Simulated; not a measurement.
Level of theory: DFT PBE, scalar-relativistic, plane waves, PAW. All cells share a 420 eV cutoff and Γ-centred k meshes spaced at most about 0.3 Å⁻¹ (about 0.25 or finer for metals, 2π included). Collinear spin in cells that started with moments and kept them past the coarse steps, no spin elsewhere.

These are static total energies at zero pressure. All come from trial cells, and lower structures may exist.

Question: These unrelaxed guesses for TiInSe3 are each relaxed within their symmetry. Order them by the energy at which they end, lowest first.
A.

```xyz
5
Lattice="4.8569 0.0000 0.0000 0.0000 4.8569 0.0000 0.0000 0.0000 4.8569" Properties=species:S:1:pos:R:3 pbc="T T T"
Ti    2.4285    2.4285    2.4285
In    0.0000    0.0000    0.0000
Se    0.0000    2.4285    0.0000
Se    0.0000    0.0000    2.4285
Se    2.4285    0.0000    0.0000
```

B.

```xyz
5
Lattice="4.7847 0.0000 0.0000 0.0000 4.7847 0.0000 0.0000 0.0000 4.7847" Properties=species:S:1:pos:R:3 pbc="T T T"
Ti    2.3923    2.3923    2.3923
In    0.0000    0.0000    0.0000
Se    0.0000    2.3923    2.3923
Se    2.3923    2.3923    0.0000
Se    2.3923    0.0000    2.3923
```

C.

```xyz
5
Lattice="4.7355 0.0000 0.0000 -2.3678 4.1011 0.0000 0.0000 0.0000 5.9173" Properties=species:S:1:pos:R:3 pbc="T T T"
Ti    0.0000    2.7340    0.0000
In    0.0000    0.0000    2.9587
Se    2.3678    1.3670    4.4081
Se    2.3678    1.3670    1.5092
Se    0.0000    2.7340    2.9587
```

Answer: B (ends in Pm-3m, cubic perovskite type, 0 meV/atom), C (ends in P-6m2, 0.32 eV/atom), A (ends in Pm-3m, cubic perovskite type, 0.96 eV/atom).

No dispersion correction is applied, so the spacing and binding between layers, chains or molecules are poorly described (P-6m2), and this can change margins and order among such cells. In Pm-3m at 25.4 Å³/atom an odd number of electrons in the primitive cell allows no gap without spin; a larger cell or a magnetic state could open one. The magnetic state reached may not be the lowest. Cells relaxed within their symmetry can be saddle points. Some types were kept out of the candidates beforehand, so the set may lack a known form.

Time and hardware: 3 of the runs behind this (PBE cell relaxation; inputs of 5 atoms) took 22 s to 4 min of wall time each, on one thread of Intel Xeon 6975P-C (Granite Rapids). Launch command: `dft run input.yaml --threads 1 --pin off --max-ram 2560MiB --backend cpu --events-out ev --progress --plain --runs-dir out`. The hosts were shared with other jobs. The program was a development build.
